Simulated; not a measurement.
## Calculated with an electronic-structure code: CeTe$_{3}$, settings compared

input.yaml:

```yaml
crystal:
  lattice:
    - [5.088692, 0.0, 0.0]
    - [0.0, 5.088692, 0.0]
    - [0.0, 0.0, 5.088692]
  atoms:
    - { symbol: Te, position: [0.0, 0.5, 0.5] }
    - { symbol: Te, position: [0.5, 0.0, 0.5] }
    - { symbol: Te, position: [0.5, 0.5, 0.0] }
    - { symbol: Ce, position: [0.0, 0.0, 0.0] }
  symmetry: { tolerance: 0.0003 }
kpoints:
  mp_grid: { grid: [4, 4, 4], shift: [0, 0, 0] }
magnetization:
  spin_polarized: false
scf:
  occupations: { method: cold, width: 0.018 }
hamiltonian:
  pseudopotentials: { kind: paw }
  xc: pbe
basis:
  ecutwfc: 420
output:
  forces: true
  stress: true
  eigenvalues: true
relax:
  max_steps: 40
  cell: {}
```

Launch command:

```bash
dft run input.yaml --threads 1 --pin off --max-ram 2560MiB --backend cpu --events-out ev --progress --plain --runs-dir out
```

Origin of the cell: a known structure type with other elements, at an estimated volume, so it need not be a known compound.

Output of this run (shortened):

```
band count auto-derived: 40 (N_el = 60.0; filled up to band 30; 36 by the electrons, moments and atoms)
Pseudopotentials: kind: paw
Pseudopotential: Te, paw, valence charge 16, recommended cutoff 420 eV (normal), Te.paw
Pseudopotential: Ce, paw, valence charge 12, recommended cutoff 420 eV (normal), Ce.paw
Functional definition: PBE
  exchange = pbe_x(kappa = kappa, mu = beta*pi^2/3)
  correlation = pbe_c(beta = beta)
Crystal: 4 atoms, lattice volume = 131.771 Å³
Basis set: ecut = 420 eV, 2553 PW (Γ), exchange–correlation on 72×72×72 points (8 copies of the dense FFT grid, shifted against one another)
Bands: 40, of which v1, the nominal top of the filled ones, is band 30 counted from 1 (29 counted from 0)
Symmetry: 48 space group operations
Space group: Pm-3m (ITA 221), of the structure as read, at distance tolerance 1.5e-3 Å
[… 5 lines left out …]
Initial density: superposition of atomic densities (chi_scale 0.1, normalization cell, long waves kept (reshape's long-wave potential 0.00 eV rms))
Functional: x = pbe(κ = 0.804, μ = 0.219515), c = pbe(β = 0.066725)
SCF iter   1: F=—  HF=-27518.503673 eV  Δρ=9.03e-2  dr2=4.92e0
SCF iter   2: F=—  HF=-27517.663829 eV  S|Δr|=    0.00e0  Δρ=3.92e-2  dr2=8.20e-1  defer=19
SCF iter   3: F=—  HF=-27517.561018 eV  S|Δr|=    0.00e0  Δρ=1.40e-2  dr2=3.97e-1  defer=23
SCF iter   4: F=—  HF=-27517.552469 eV  S|Δr|=    0.00e0  Δρ=1.67e-3  dr2=6.09e-3  defer=17
SCF iter   5: F=—  HF=-27517.552731 eV  S|Δr|=    0.00e0  Δρ=2.86e-3  dr2=2.18e-2  defer=17
SCF iter   6: F=—  HF=-27517.552098 eV  S|Δr|=    0.00e0  Δρ=1.04e-3  dr2=2.58e-3  defer=17
SCF iter   7: F=—  HF=-27517.552023 eV  S|Δr|=    0.00e0  Δρ=6.91e-5  dr2=1.09e-5  defer=17
SCF iter   8: F=—  HF=-27517.551966 eV  S|Δr|=    0.00e0  Δρ=1.01e-4  dr2=2.58e-5  defer=17
SCF iter   9: F=—  HF=-27517.551965 eV  S|Δr|=    0.00e0  Δρ=4.53e-5  dr2=4.92e-6  defer=17
SCF iter  10: F=-27517.551965 eV  HF=-27517.551965 eV  S|Δr|=    0.00e0  Δρ=1.26e-6  dr2=1.85e-9
relax step   1: F+E_penalty+E_count = -27517.551965 eV  Δ(F+E_penalty+E_count) = +0.000e0 eV  max|allowed force component| = 0.0 eV/Å  Δτ_max = 0.0000 Å  P = -5.058 GPa  Ω = 131.771 Å³  (10 S […]
relax step   2: F+E_penalty+E_count = -27517.819859 eV  Δ(F+E_penalty+E_count) = -2.679e-1 eV  max|allowed force component| = 0.0 eV/Å  Δτ_max = 0.0000 Å  P = +0.998 GPa  Ω = 114.353 Å³  ener […]
relax step   3: F+E_penalty+E_count = -27517.825432 eV  Δ(F+E_penalty+E_count) = -5.573e-3 eV  max|allowed force component| = 0.0 eV/Å  Δτ_max = 0.0000 Å  P = -0.226 GPa  Ω = 116.898 Å³  ener […]
relax step   4: F+E_penalty+E_count = -27517.825848 eV  Δ(F+E_penalty+E_count) = -4.160e-4 eV  max|allowed force component| = 0.0 eV/Å  Δτ_max = 0.0000 Å  P = -0.007 GPa  Ω = 116.420 Å³  ener […]
relax step   5: F+E_penalty+E_count = -27517.823952 eV  Δ(F+E_penalty+E_count) = +1.896e-3 eV  max|allowed force component| = 0.0 eV/Å  Δτ_max = 0.0000 Å  P = -0.012 GPa  Ω = 116.420 Å³  stress off target by 1.22e-2 GPa […]
SCF 5 converged in 6 iterations: F = -27517.823952 eV  dr2 = 2.60e-11
basis re-selected at this cell: Δ(F+E_penalty+E_count) = +1.896e-3 eV, ΔP = -0.005 GPa vs the last step (what re-selecting the basis moved, of the pressure what is left beyond the Pulay corre […]
SCF converged after 6 iterations
Stability not checked: this state was not tested for a lower state beside it, because cold or Methfessel-Paxton smearing, or corrected tetrahedra, fill the levels in a way that the test cannot read (fill_not_monotonic; […]
Free energy (F): -27517.823952 eV
Harris-Foulkes:  -27517.823952 eV  (|F-HF|=3.64e-12)
Internal energy: -27517.822799 eV  (E = F + TS)
E sigma→0 (E₀):  -27517.823568 eV
Entropy (-TS):   -0.001154 eV (-0.288 meV/atom)
Fermi energy:    12.475265 eV
--- Per-component energies (eV) ---
  E_band       = -664.564685
  E_kinetic    = 905.921905
  E_local      = -3604.853803  (includes V_loc(G=0)·N_el)
  E_nonlocal   = -962.170759
  E_hartree    = 2330.517108
  E_xc         = -593.808674
  E_vxc        = -557.359845  (∫ρ·V_xc dr)
  E_paw        = -19469.175888  (= ΣΔE_a)
  E_vpaw       = -1107.135953  (= ΣTr[D̂ρ^β])
  E_aug_tail   = -0.000510  (compensation charges beyond the density's cutoff)
  E_ewald      = -6124.252178
  E_smearing   = -0.001154  (= −TS)
  Σ components = -27517.823952   (vs F -27517.823952, Δ=0.00e0)
--- Forces (eV/Å), atoms counted from 1 ---
  atom   1  Te    -0.000000    -0.000000    -0.000000
  atom   2  Te    -0.000000    -0.000000    -0.000000
  atom   3  Te     0.000000    -0.000000     0.000000
  atom   4  Ce    -0.000000     0.000000    -0.000000
  max |Σ_I F_I| component: 0.0 eV/Å
--- Stress (GPa, compression-positive) ---
       -0.012250       0.000000      -0.000000
        0.000000      -0.012250      -0.000000
       -0.000000      -0.000000      -0.012250
  P = ⅓ Tr σ = -0.0122 GPa (-0.122 kbar)
--- Relaxed structure (4 steps of the walk, 4 accepted, 1 SCFs on fresh bases) ---
  F+E_penalty+E_count = -27517.823952 eV   max|allowed force component| = 0.0 eV/Å   (the final SCF, on the basis selected at the relaxed cell)
  cell:  # Å, volume = 116.4201 Å³
    - [4.882879, 0.0, 0.0]
    - [0.0, 4.882879, 0.0]
    - [0.0, 0.0, 4.882879]
  atoms:
    - { symbol: Te, position: [0.0, 0.5, 0.5] }
    - { symbol: Te, position: [0.5, 0.0, 0.5] }
    - { symbol: Te, position: [0.5, 0.5, 0.0] }
    - { symbol: Ce, position: [0.0, 0.0, 0.0] }
```

The same input was run again with these changes:

1. `scf.algorithm` default → density_mixing
2. `kpoints.mp_grid.shift` [0, 0, 0] → [0.5, 0.5, 0.5]
3. `scf.occupations` { method: cold, width: 0.018 } → { method: fermi_dirac, width: 5.0 }; `scf.max_iter` default → 80

| run | end | SCF iterations | volume (Å³/atom) | max force component (eV/Å) | moment (μB) | ΔE(σ→0) (meV/atom) |
| --- | --- | --- | --- | --- | --- | --- |
| base | converged | 36 | 29.11 | 0.000 | – | 0 |
| 1 | converged | 36 | 29.11 | 0.000 | – | 0.00 |
| 2 | converged | 43 | 29.13 | 0.000 | – | 5.19 |
| 3 | cut by time | 121 | – | – | – | – |

Energies are compared only where functional, datasets, charge and starting cell are the same.

Caveats of the base run: f shells without a U or exact exchange are poorly placed; no spin polarisation, so a magnetic state may lie lower; no spin-orbit coupling, though heavy elements are present; the k mesh is coarse if the cell is a metal; the relaxation held the start's symmetry, so the end may be a saddle point.

Time of the base run: 22 s on 1 thread of AMD EPYC 7R43 64-Core Processor (Zen 3) (shared host), peak memory 0.47 GiB, from the program's own first density.
